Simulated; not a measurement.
This SiGeO4 structure is the end of a relaxation. The cell was found from a structure generator's guess, not taken from experiment.

Level of theory: DFT PBE, scalar-relativistic, plane waves, PAW. Cutoff 420 eV, Γ-centred mesh, Gaussian smearing, no spin polarisation.

```xyz
6
Lattice="3.0643 -3.1015 0.0000 3.0643 3.1015 0.0000 0.0000 0.0000 2.7985" Properties=species:S:1:pos:R:3 pbc="T T T"
Si    3.0643    0.0000    1.3992
Ge    0.0000    0.0000    0.0000
O     3.0643   -1.1455    0.0000
O     1.2427    0.0000    1.3992
O     3.0643    1.1455    0.0000
O     4.8859    0.0000    1.3992
```

The zero of energy is the elements' standard structures at the same level (O₂ as a molecule); no fitted shifts are applied.

Question: Find its symmetry and describe it.

Answer: Cmmm (No. 65), with Si and Ge ordered on rutile sites. Conventional cell: a = 6.129 Å, b = 6.203 Å, c = 2.798 Å. Si has 6 O at 1.81–1.82 Å; around Ge lie 6 O at 1.87–1.96 Å; O on a site of symmetry m2m has 2 Si at 1.81 Å and 1 Ge at 1.96 Å; around O on a site of symmetry 2mm lie 1 Si at 1.82 Å and 2 Ge at 1.87 Å.

Question: How far does it lie from the elements in energy?

Answer: −2.061 eV/atom.

Question: Is it a metal?

Answer: No, the gap on the 6×6×8 mesh is 2.72 eV.

The last run used a 6×6×8 mesh (in the run's order of axes) for its 6-atom cell and Gaussian smearing of 0.02 eV. Kohn–Sham gaps at this level usually fall short of measured ones. A later test with randomly moved atoms came back to the same energy, though modes that don't fit the test's cell weren't probed. Another cell of SiGeO4 relaxed alike, in C222_1, lies 109 meV/atom lower, so this cell isn't the stable form at this level.

Wall time of the runs, where recorded: PBE single point (6 atoms), 4.5 s; PBE cell relaxation (3 runs, 6 to 12 atoms), 38 s to 4.7 min each. They ran on one thread of Intel Xeon at 2.7 GHz. Launch command: `dft run input.yaml --threads 1 --pin off --max-ram 2560MiB --backend cpu --events-out ev --progress --plain --runs-dir out`. This isn't a like-for-like benchmark. The hosts were shared, so the times are rough. The program was a development build.
